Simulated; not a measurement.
All numbers below come from DFT PBE, scalar-relativistic, plane waves, PAW. Settings: cutoff 420 eV, Γ-centred meshes spaced at most about 0.3 Å⁻¹, and about 0.25 Å⁻¹ or finer for metals (2π included), Gaussian smearing. No spin polarisation.

These are static total energies at zero pressure.

**Question.** Order these relaxed structures of LaF by energy, lowest first, with the energy over the lowest of them.
1.

```cif
data_structure
_symmetry_space_group_name_H-M 'F-43m'
_symmetry_Int_Tables_number 216
_cell_length_a 5.8953
_cell_length_b 5.8953
_cell_length_c 5.8953
_cell_angle_alpha 90.000
_cell_angle_beta 90.000
_cell_angle_gamma 90.000
_cell_volume 204.89
loop_
_atom_site_label
_atom_site_type_symbol
_atom_site_symmetry_multiplicity
_atom_site_Wyckoff_symbol
_atom_site_fract_x
_atom_site_fract_y
_atom_site_fract_z
_atom_site_occupancy
La1 La 4 b 0.50000 0.00000 0.00000 1
F1 F 4 c 0.25000 0.25000 0.25000 1
```

2.

```cif
data_structure
_symmetry_space_group_name_H-M 'P-6m2'
_symmetry_Int_Tables_number 187
_cell_length_a 3.4677
_cell_length_b 3.4677
_cell_length_c 3.9449
_cell_angle_alpha 90.000
_cell_angle_beta 90.000
_cell_angle_gamma 120.000
_cell_volume 41.08
loop_
_atom_site_label
_atom_site_type_symbol
_atom_site_symmetry_multiplicity
_atom_site_Wyckoff_symbol
_atom_site_fract_x
_atom_site_fract_y
_atom_site_fract_z
_atom_site_occupancy
La1 La 1 b 0.00000 0.00000 0.50000 1
F1 F 1 e 0.66667 0.33333 0.00000 1
```

**Answer.** 1 (0 meV/atom), 2 (180 meV/atom). Forms: cell 1 zinc blende type, F-43m; cell 2 tungsten carbide type, P-6m2. Counting F atoms around La (those within 1.25 times the shortest such distance or 1.15 times the sum of covalent radii): cell 1 has La 4; cell 2 has La 6. Both come from invented guesses. The lowest form computed isn't among them: it has the anti-nickel arsenide type, space group P6_3/mmc (No. 194), 20.2 Å³/atom and lies 34 meV/atom below the best shown.

Cells relaxed within their symmetry can be saddle points. Some structure types and database cells were kept out of the candidates from the start, so a known form may be missing.
